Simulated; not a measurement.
## Relaxing cerium (simple cubic)

The calculation used DFT, LDA (PW92), plane waves (420 eV) with PAW, scalar-relativistic. (PAW data from PBE, frozen cores regenerated.)

k-point mesh 9×9×9, Fermi-Dirac smearing 0.1 eV, no spin polarisation. Cell and atoms relax.

Starting structure:

```yaml
crystal:
  lattice:
    - [3.3358404967, 0.0, 0.0]
    - [0.0, 3.3358404967, 0.0]
    - [0.0, 0.0, 3.3358404967]
  atoms:
    - { symbol: Ce, position: [0.0, 0.0, 0.0] }
hamiltonian:
  xc: lda
  pseudopotentials:
    kind: paw
    paw:
      Ce: "pseudopotentials/Ce.paw"
basis:
  ecutwfc: 420
  fft_grid_basis: typed
kpoints:
  mp_grid: { grid: [9, 9, 9], shift: [0, 0, 0] }
magnetization:
  spin_polarized: false
scf:
  occupations: { method: fermi_dirac, width: 0.1 }
relax:
  max_steps: 60
  f_tol: 0.01
  cell: {}
output:
  write_density: true
  write_potential: true
  elf: true
  volumetric_format: npy
```

**Question.** The pressure at the start is -9.9 GPa. By how much does the volume change?

**Answer.** From 37.12 to 22.48 Å³ per atom, -39.4 %. The final cell has a = 2.822 Å.

**Question.** How much energy does the relaxation gain?

**Answer.** 804.6 meV per atom.

Path of the relaxation (the plane waves are chosen anew near the end, which can shift the energy a little):

```json
{"step": "0", "E − E(final) (meV/atom)": "804.57", "V (Å³/atom)": "37.121", "P (GPa)": "-9.91", "max force (eV/Å)": "0.000"}
{"step": "1", "E − E(final) (meV/atom)": "473.57", "V (Å³/atom)": "31.952", "P (GPa)": "-10.48", "max force (eV/Å)": "0.000"}
{"step": "2", "E − E(final) (meV/atom)": "175.91", "V (Å³/atom)": "27.287", "P (GPa)": "-9.32", "max force (eV/Å)": "0.000"}
{"step": "3", "E − E(final) (meV/atom)": "2.60", "V (Å³/atom)": "23.100", "P (GPa)": "-2.17", "max force (eV/Å)": "0.000"}
{"step": "4", "E − E(final) (meV/atom)": "-1.87", "V (Å³/atom)": "22.440", "P (GPa)": "0.16", "max force (eV/Å)": "0.000"}
{"step": "5", "E − E(final) (meV/atom)": "-1.88", "V (Å³/atom)": "22.481", "P (GPa)": "0.00", "max force (eV/Å)": "0.000"}
{"step": "6", "E − E(final) (meV/atom)": "0.00", "V (Å³/atom)": "22.481", "P (GPa)": "-0.02", "max force (eV/Å)": "0.000"}
```

Spin polarisation is off here; a magnetic state may lie lower.

Open f shells have many self-consistent states, so the state found may not be the lowest.

Time and hardware: the run behind this took 16 s of wall time on 4 threads of Intel Xeon at 2.5 GHz (Skylake/Cascade Lake), with a peak memory of 0.34 GiB. Launch command: `dft run input.yaml --threads 4 --pin off --max-ram 8192MiB --backend cpu --events-out ev --progress --plain --runs-dir out`. The host was shared, and the program was a development build.
